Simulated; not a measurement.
A run on Ga2SbP, ordered on the wurtzite lattice (Pmn2_1) with 8 atoms a cell left the output below. The cell was relaxed beforehand with r2SCAN.

The cell:
```
CELL_PARAMETERS angstrom
4.08102 0.00000 0.00000
0.00000 7.08594 0.00000
0.00000 0.00000 6.70153
ATOMIC_POSITIONS crystal
P 0.00000 0.92949 0.99422
Sb 0.50000 0.41200 0.00563
P 0.50000 0.07051 0.49422
Sb 0.00000 0.58800 0.50563
Ga 0.00000 0.93322 0.35577
Ga 0.50000 0.38921 0.39438
Ga 0.50000 0.06678 0.85577
Ga 0.00000 0.61079 0.89438
```

What the program printed (shortened):
```
scf.n_extra_bands = 6 over 46 filled bands (N_el = 92.0): the run solves 52 bands
Pseudopotential: P, paw, valence charge 5, recommended cutoff 420 eV (normal)
Pseudopotential: Sb, paw, valence charge 15, recommended cutoff 420 eV (normal)
Pseudopotential: Ga, paw, valence charge 13, recommended cutoff 420 eV (normal)
Functional definition: HSE06
  parameter a = 0.25
  parameter omega = 0.11/bohr
  exchange = pbe_x - a*pbe_x_sr(omega) + a*exact_x_sr(omega)
  correlation = pbe_c
Crystal: 8 atoms, lattice volume = 193.794 Å³
Basis set: ecut = 420 eV, 3817 PW (Γ)
Symmetry: 4 space group operations
Space group: Pmn21 (ITA 31)
k-points: 12 of 16
preconditioner: auto → none  [insulator: Δε(μ)=0.525 eV  σ=0.020 eV  ℏωp=22.6 eV]
Exchange kernel: α = 0.2500, screened, ω = 0.2079 Å⁻¹, Wigner–Seitz truncation, v(0) = 1021.3001 eV·Å³, q-mesh 4×2×2
hybrid outer 1: dexx = +4.757e-2 eV, tail = 1.71e-4 eV
hybrid outer 2: dexx = +4.714e-6 eV, tail = 7.64e-8 eV, Δε = 3.04e-3 eV, ΔF = 7.06e-3 eV/Å
hybrid SCF converged: 2 outer / 20 inner (+13 warm-up)
Free energy (F): -29625.847308 eV
Fermi energy:    8.132269 eV
--- Per-component energies (eV) ---
  E_band       = -825.849334
  E_kinetic    = 1013.492112
  E_local      = -12388.819143
  E_nonlocal   = 2497.417898
  E_hartree    = 5741.074946
  E_xc         = -543.319663
  E_vxc        = -438.212798
  E_exx        = -289.769716
  E_paw        = -18110.955246
  E_vpaw       = -2412.336935
  E_ewald      = -7545.316317
  E_core_change = 0.348301
--- Forces (eV/Å), atoms counted from 1 ---
  atom   1  P       0.00000      0.01979      0.04202
  atom   2  Sb      0.00000    -0.01528    -0.03849
  atom   3  P       0.00000    -0.01979      0.04202
  atom   4  Sb      0.00000      0.01528    -0.03849
  atom   5  Ga      0.00000    -0.05462    -0.02348
  atom   6  Ga      0.00000      0.02361      0.01996
  atom   7  Ga      0.00000      0.05462    -0.02348
  atom   8  Ga      0.00000    -0.02361      0.01996
--- Stress (GPa, compression-positive) ---
        0.666991       0.000000       0.000000
        0.000000      -0.067400       0.000000
        0.000000       0.000000       0.002997
  P = ⅓ Tr σ = 0.2009 GPa (2.009 kbar)
--- Band table (eV; the first three rows and the last of 12) ---
  k-point 0: bands = […, 5.4582, 5.8459, 6.2083, 7.0192, 7.0792, 7.8518, 8.4128, 8.5889, 9.1296, 10.5686, …]
  k-point 1: bands = […, 5.0515, 5.0515, 6.4447, 6.4447, 6.8796, 6.8796, 8.7800, 8.7800, 9.6158, 9.6158, …]
  k-point 2: bands = […, 4.2447, 5.4438, 5.5703, 5.8646, 6.6570, 7.4762, 9.0475, 9.4126, 9.7881, 11.3115, …]
  k-point 11: bands = […, 4.5554, 4.5554, 5.3791, 5.3791, 5.5710, 5.5710, 8.8944, 8.8944, 9.1414, 9.1414, …]
```

bands.tsv, columns around the gap (it counts bands from 0):
```tsv
# k_distance	band_41	band_42	band_43	band_44	band_45	band_46	band_47	band_48	band_49
# fermi_ev = 8.132261
# [0, 0, 0] at k_distance = 0.000000
# [0.5, 0, 0] at k_distance = 0.769807
# [0.5, 0.5, 0] at k_distance = 1.213162
# [0, 0.5, 0] at k_distance = 1.982969
# [0, 0, 0.5] at k_distance = 2.628202
# [0.5, 0, 0.5] at k_distance = 3.398008
# [0.5, 0.5, 0.5] at k_distance = 3.841364
# [0, 0.5, 0.5] at k_distance = 4.611170
# [0, 0.05, 0] at k_distance = 5.226782
# [0, 0, 0.1] at k_distance = 5.330494
# levels_relative_to = fermi_ev
0.000	-2.286	-1.924	-1.113	-1.053	-0.280	0.280	0.457	0.997	2.436
0.770	-5.001	-3.441	-3.441	-3.045	-3.045	2.107	2.107	3.508	3.508
1.213	-3.890	-3.379	-3.379	-2.131	-2.131	0.755	0.755	2.071	2.071
1.983	-2.688	-2.562	-2.268	-1.475	-0.656	0.915	1.280	1.656	3.179
2.628	-3.081	-1.688	-1.688	-1.253	-1.253	0.648	0.648	1.484	1.484
3.398	-4.298	-3.477	-3.477	-2.311	-2.311	1.571	1.571	2.235	2.235
3.841	-3.577	-2.753	-2.753	-2.561	-2.561	0.762	0.762	1.009	1.009
4.611	-3.309	-3.027	-3.027	-1.710	-1.710	1.185	1.185	2.172	2.172
5.227	-2.362	-1.935	-1.164	-1.092	-0.289	0.328	0.502	1.033	2.452
5.330	-2.254	-1.895	-1.533	-1.091	-0.342	0.309	0.800	1.024	2.149
```
In order the rows are Γ, X, S, Y, Z, U, R, T, Y–Γ (0.90), Γ–Z (0.20).

Q: What input produced it? Give the YAML.

A:
```yaml
crystal:
  # lattice and atoms as above
kpoints:
  mp_grid: { grid: [4, 2, 2] }
  band_path:
    path:
      - [0.0, 0.0, 0.0]
      - [0.5, 0.0, 0.0]
      - [0.5, 0.5, 0.0]
      - [0.0, 0.5, 0.0]
      - [0.0, 0.0, 0.5]
      - [0.5, 0.0, 0.5]
      - [0.5, 0.5, 0.5]
      - [0.0, 0.5, 0.5]
      - [0.0, 0.05, 0.0]
      - [0.0, 0.0, 0.1]
    npoints: 1
hamiltonian:
  xc: hse06
scf:
  occupations: { method: fermi_dirac, width: 0.02 }
  n_extra_bands: 6
output:
  forces: true
  stress: true
  eigenvalues: true
```
The exchange loop and the term E_exx show exact exchange. A single point prints forces and stress when the output block asks for them. This is the file that was run, less any keys that only write grids; thresholds and some counts can't be read off the log exactly.

Run as `dft run input.yaml --threads 4 --pin off --max-ram 6451MiB --backend cpu --events-out ev --progress --plain --runs-dir out`. It took 2.2 min on 4 threads of Arm Neoverse V2 (shared host), load about 0.8 per core; peak host memory 2.6 GiB.

Spin-unpolarised throughout. Whether this structure exists isn't addressed.

Spin-orbit coupling is left out, which matters wherever the heavy atoms make up the band edges.

The program warns that its thresholds are loose for a hybrid's stress.

The meshes of the hybrids are coarse, so their gaps aren't converged to the digits shown.
